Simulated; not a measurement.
**⁵⁷Fe Mössbauer parameters in FeBiO₃ under strain**

Cell: a COD entry, relaxed with PBE at fixed cell and then changed (z stretched by 1 %, ions relaxed).

```yaml
crystal:
  lattice:
    - [2.78471, 1.60775, 2.32054]
    - [-2.78471, 1.60775, 2.32054]
    - [0.00000, -3.21551, 2.32054]
  atoms:
    - { symbol: Fe, position: [0.50000, 0.50000, 0.50000] }
    - { symbol: Bi, position: [0.00000, 0.00000, 0.00000] }
    - { symbol: O, position: [0.00000, 0.50000, 0.50000] }
    - { symbol: O, position: [0.50000, 0.00000, 0.50000] }
    - { symbol: O, position: [0.50000, 0.50000, 0.00000] }
```

Atoms are numbered from 1 in the order listed; like atoms form one site, named after its first atom.

All values are calculated (DFT, PBE, plane waves and PAW, scalar-relativistic, collinear spin, 420 eV cutoff, Γ-centred 12×12×12 k-points, Fermi–Dirac smearing 0.05 eV), not measured. Start moments as typed (μB): 5 on each Fe, none on the rest. The program fits them to the shells of the files, so those used differ somewhat.

Isomer shifts (against α-Fe) follow from the electron density at the nucleus, δ = α(ρ − ρ₀), with α = -0.366 mm s⁻¹ a₀³ and ρ₀ = 14904.00 a₀⁻³ from a line fitted to 10 measured compounds at this level of theory (rms miss 0.11 mm/s). ΔE_Q = ½eQV_zz(1 + η²/3)^½ with Q = 0.160 b for the 14.4 keV state. B_c is the Fermi-contact field along the atom's own moment; orbital and dipolar fields are not included.

(1) Where do the absorption lines lie when the magnetic splitting is averaged out (above the ordering temperature, with the gradients of this state)?

(2) And the six lines of Fe from the contact field alone, leaving the quadrupole term aside?

## Answers

(1) Fe (1 atom a cell): δ = 0.51, |ΔE_Q| = 0.01 mm/s, a single line at 0.51 mm/s.

(2) With |B_c| = 14.9 T and nuclear moments 0.090604 and -0.15532 μN the lines lie at -1.89, -0.88, 0.13, 0.89, 1.90, 2.91 mm/s, in the ratio 3:2:1:1:2:3 for a powder.

The run finds no gap above 0.1 eV (a metal, or nearly one), so the gradients can move by 10 % or more with the k-mesh. Semilocal functionals can leave a metal where correlation in the d or f shell opens a gap in the real compound, and that would change the values at and beside Fe. With these PAW files V_zz is typically within 2 to 3 % of all-electron values, but misses above 10 % occur on Fe. At this changed cell the PBE pressure is -11 GPa. Measured BiFeO3 orders antiferromagnetically, but in this run all moments are parallel, as the start or the cell imposes: fields and spin densities carried over to other atoms belong to this order alone, and gaps, moments and gradients can differ too. Semilocal functionals underestimate the core's spin polarisation, so contact fields of ionic iron come out too small in magnitude. On Fe B_c is a small difference of large parts, and can be wrong severalfold and even in sign.

The relaxation (1 step) took 50 s of wall time (47 s of CPU time) and 0.96 GiB at its peak, on 1 thread of Intel Xeon 6975P-C (Granite Rapids) (x86_64; 16 cores open to the job, memory cap 3.0 GiB, no GPU), a shared host with a load of 0.5 a core.
